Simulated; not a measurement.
A relaxed cell of Y3ScO6 is given with its symmetry left out. The cell was found from a structure generator's guess, not taken from experiment.

Computed with DFT PBE, scalar-relativistic, plane waves, PAW. Cutoff 420 eV, Γ-centred mesh, Gaussian smearing, no spin polarisation.

```cif
data_structure
_symmetry_space_group_name_H-M 'P 1'
_symmetry_Int_Tables_number 1
_cell_length_a 5.9633
_cell_length_b 5.9633
_cell_length_c 5.9633
_cell_angle_alpha 57.045
_cell_angle_beta 57.045
_cell_angle_gamma 57.045
_cell_volume 139.73
loop_
_atom_site_label
_atom_site_type_symbol
_atom_site_fract_x
_atom_site_fract_y
_atom_site_fract_z
_atom_site_occupancy
Y1 Y 0.14125 0.14125 0.14125 1
Y2 Y 0.35877 0.35877 0.35877 1
Y3 Y 0.86118 0.86118 0.86118 1
Sc1 Sc 0.64638 0.64638 0.64638 1
O1 O 0.27588 0.93545 0.53977 1
O2 O 0.02962 0.45708 0.75463 1
O3 O 0.45708 0.75463 0.02962 1
O4 O 0.53977 0.27588 0.93545 1
O5 O 0.93545 0.53977 0.27588 1
O6 O 0.75463 0.02962 0.45708 1
```

Formation energies are uncorrected and refer to the elements' standard structures at the same level (O₂ as a molecule).

Task: Find its symmetry and describe it.

Result: R3 (No. 146), with Y and Sc ordered on corundum sites. Conventional cell: a = 5.695 Å, c = 14.925 Å. Y on its first site is surrounded by 3 O at 2.21 Å and 3 O at 2.37 Å; around Y on its second site lie 6 O at 2.23–2.37 Å, 1 Y at 3.25 Å and 3 Sc at 3.36 Å; Sc has 6 O at 2.11–2.22 Å, 4 Y at 3.21–3.36 Å and 3 Y at 3.73 Å; O on its first site is surrounded by 1 Sc at 2.11 Å and 3 Y at 2.26–2.37 Å; 2 more sites not described.

Task: How far does it lie from the elements in energy?

Result: −3.511 eV/atom. Whether it is stable depends on the other phases of the system, which aren't compared here.

Task: Is it a metal?

Result: No, the gap on the 6×6×6 mesh is 4.60 eV.

The last run used a 6×6×6 mesh for its 10-atom cell and Gaussian smearing of 0.02 eV. Kohn–Sham gaps at this level usually fall short of measured ones. A later test with randomly moved atoms came back to the same energy, though modes that don't fit the test's cell weren't probed.

Wall times with 10 atoms in the input, where recorded: PBE single point, 11 s; PBE cell relaxation (2 runs), 44 to 76 s each. They ran on 4 threads of Intel Xeon at 2.7 GHz. Launch command: `dft run input.yaml --threads 4 --pin off --max-ram 8192MiB --backend cpu --events-out ev --progress --plain --runs-dir out`. Each time covers all that its run computed. The hosts were shared, and the program was a development build.
